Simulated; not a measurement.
The calculation used an electronic-structure code, DFT PBE, scalar-relativistic, plane waves, PAW. All cells share a 420 eV cutoff and Γ-centred k meshes spaced about 0.3 Å⁻¹ or finer (0.25 for metals, 2π included). No spin polarisation.

A search over trial structures of Sn3O2 gave this relaxed cell.

```
Sn O
1.0
     3.78627    0.00000    0.00000
     0.00000    3.78627    0.00000
     0.00000    0.00000   14.80722
Sn O
6 4
Direct
  0.00000 0.50000 0.25362
  0.50000 0.00000 0.09252
  0.50000 0.00000 0.74638
  0.00000 0.50000 0.90748
  0.50000 0.00000 0.43455
  0.00000 0.50000 0.56545
  0.50000 0.50000 0.17198
  0.00000 0.00000 0.17198
  0.50000 0.50000 0.82802
  0.00000 0.00000 0.82802
```

Wave vectors count in units of this cell's reciprocal vectors.

Task: Is it a true minimum?

Result: It is unstable on this q mesh. The phonons on a 2×2×1 q mesh of the computed 10-atom cell go imaginary, to 66i cm⁻¹ at q = (-0.50, -0.50, 0.00). (Phonon run: 8×8×2 k mesh, Gaussian smearing of 0.10 eV.) A kick in a repeat of the cell lowered it by 3 meV/atom on a coarse mesh, into P2_1/m, which no converged run confirmed. The optical modes at Γ run from 19 to 476 cm⁻¹, and the highest mode on the mesh lies at 515 cm⁻¹. Sn on its first site is surrounded by 4 O at 2.25 Å and 12 Sn at 3.59–3.79 Å; around Sn on its second site lie 4 O at 2.23 Å; Sn on its third site is surrounded by 4 Sn at 3.31 Å and 8 Sn at 3.79 Å; O has 4 Sn at 2.23–2.25 Å and 4 O at 2.68 Å.

Weakly bound directions are ill-defined at this level, which has no dispersion term. Phonons of metals hang on the k mesh and the smearing.

Wall-clock times, where recorded: PBE cell relaxation (10 atoms), 59 s on one thread; PBE phonon run, 20 min on 3 threads. They ran on Arm Neoverse V2. Launch command of the longer: `dft run input.yaml --threads 3 --pin off --max-ram 7680MiB --backend cpu --events-out ev --progress --plain --runs-dir out`. This isn't a like-for-like benchmark. The hosts were shared, and the program was a development build.
